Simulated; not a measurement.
Theory: DFT PBE, scalar-relativistic, plane waves, PAW. Settings: cutoff 420 eV, Γ-centred meshes spaced at most about 0.3 Å⁻¹, and about 0.25 Å⁻¹ or finer for metals (2π included), Gaussian smearing. No spin polarisation.

Each guess is relaxed in cell and atoms at zero pressure, on a coarse mesh first where it starts far from rest and then on a converged one. The steps can't lower the symmetry of the start, but it can rise. Energies are static (0 K, no zero-point motion).

Two unrelaxed guesses for Ta3SiC2:

Guess 1.

```yaml
crystal:
  lattice:
    - [5.15831, 0.00000, 0.00000]
    - [-2.57915, 4.46722, 0.00000]
    - [0.00000, 0.00000, 4.01203]
  atoms:
    - { symbol: Ta, position: [0.50000, 0.00000, 0.50000] }
    - { symbol: Ta, position: [0.50000, 0.50000, 0.50000] }
    - { symbol: Ta, position: [0.00000, 0.50000, 0.50000] }
    - { symbol: Si, position: [0.00000, 0.00000, 0.00000] }
    - { symbol: C, position: [0.33333, 0.66667, 0.00000] }
    - { symbol: C, position: [0.66667, 0.33333, 0.00000] }
```

Guess 2.

```yaml
crystal:
  lattice:
    - [4.04964, 0.00000, 0.00000]
    - [-2.02482, 3.50709, 0.00000]
    - [0.00000, 0.00000, 6.56511]
  atoms:
    - { symbol: Ta, position: [0.00000, 0.00000, 0.50000] }
    - { symbol: Ta, position: [0.66667, 0.33333, 0.63945] }
    - { symbol: Ta, position: [0.33333, 0.66667, 0.36055] }
    - { symbol: Si, position: [0.00000, 0.00000, 0.00000] }
    - { symbol: C, position: [0.66667, 0.33333, 0.26103] }
    - { symbol: C, position: [0.33333, 0.66667, 0.73897] }
```

Question: Which guess leads to the lower structure, and by how much?

Answer: Guess 2 ends lower, by 0.60 eV/atom. Guess 1: P6/mmm at 15.4 Å³/atom → P6/mmm at 14.2 Å³/atom; Guess 2: P-3m1 at 15.5 Å³/atom → P-3m1 at 13.1 Å³/atom. Counting C or Si atoms around Ta (for each partner element, those within 1.25 times its shortest distance or 1.15 times the sum of covalent radii, where it is the nearest in units of that sum or under 1.3; a plus sign parts groups by distance over the sum of covalent radii), the end of guess 1 has Ta 4+4 and the end of guess 2 has Ta 6. End of guess 1. Conventional cell: a = 5.730 Å, c = 3.000 Å. Ta has 4 C at 2.23 Å, 6 Ta at 2.87–3.00 Å and 4 Si at 3.23 Å; Si is surrounded by 2 Si at 3.00 Å, 12 Ta at 3.23 Å and 6 C at 3.31 Å; around C lie 6 Ta at 2.23 Å, 2 C at 3.00 Å, 3 C at 3.31 Å and 3 Si at 3.31 Å. End of guess 2. Conventional cell: a = 3.117 Å, c = 9.379 Å. Ta on a site of symmetry -3m has 6 C at 2.23 Å and 12 Ta at 3.11–3.12 Å; Si is surrounded by 6 Ta at 2.80 Å and 6 Si at 3.12 Å; around C lie 6 Ta at 2.17–2.23 Å; 1 more site not described.

Ends held by symmetry can be saddle points. Spin–orbit coupling, which can matter for Ta, is left out.
